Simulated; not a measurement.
PtS:

```
Pt S
1.0
     3.52876    0.00000    0.00000
    -1.76438    3.05600    0.00000
     0.00000    0.00000    3.44390
Pt S
1 1
Direct
  0.00000 0.00000 0.00000
  0.66667 0.33333 0.50000
```

The cell comes from a database or a generator and needn't be the stable form of this composition.

* Program: an electronic-structure code
* Task: relaxation of cell and atoms
* Functional: B3LYP
* Potentials or basis: built-in PAW
* Cutoff: 420 eV (not typed: the program's choice for these potentials)
* k mesh: 5 × 5 × 4
* Occupations: fermi-dirac, width 0.05 eV
* Spin: no spin polarisation

At the start: volume 18.57 Å³/atom.

Q: How do energy, volume and symmetry change on relaxing?

A: It ends after 6 steps and the volume is 17.39 Å³/atom (-6.3 %); space group P-6m2 (No. 187, to 0.05 Å).

Step by step:
```
step  energy change (eV)  largest force (eV/Å)  volume (Å³)
   1              0.0000                0.0000        37.14
   2             -0.0619                0.0000        33.54
   3             -0.0787                0.0000        34.86
   4             -0.0795                0.0000        34.79
   5             -0.0796                0.0000        34.79
   6             -0.0791                0.0000        34.79
```

Final structure:
```cif
data_structure
_symmetry_space_group_name_H-M 'P 1'
_symmetry_Int_Tables_number 1
_cell_length_a 3.5116
_cell_length_b 3.5116
_cell_length_c 3.2573
_cell_angle_alpha 90.000
_cell_angle_beta 90.000
_cell_angle_gamma 120.000
_cell_volume 34.79
loop_
_atom_site_label
_atom_site_type_symbol
_atom_site_fract_x
_atom_site_fract_y
_atom_site_fract_z
_atom_site_occupancy
Pt1 Pt 0.00000 0.00000 0.00000 1
S1 S 0.66667 0.33333 0.50000 1
```

Caveat: the k mesh is coarse (spacing up to 0.46 Å⁻¹), so the values aren't converged, least of all with exact exchange; the plane-wave basis is chosen anew once the cell has moved, so the energies of steps on either side of that aren't comparable; the PAW data sets come from PBE, with cores solved anew for the run's functional, which leaves a small shift of forces and pressure.

Cost: the B3LYP cell relaxation behind this (2 atoms in its input) took 36 s of wall time on one NVIDIA H100 GPU, with 2 threads of AMD EPYC 7R13 (Zen 3). The host was shared with other jobs. The program was a development build.
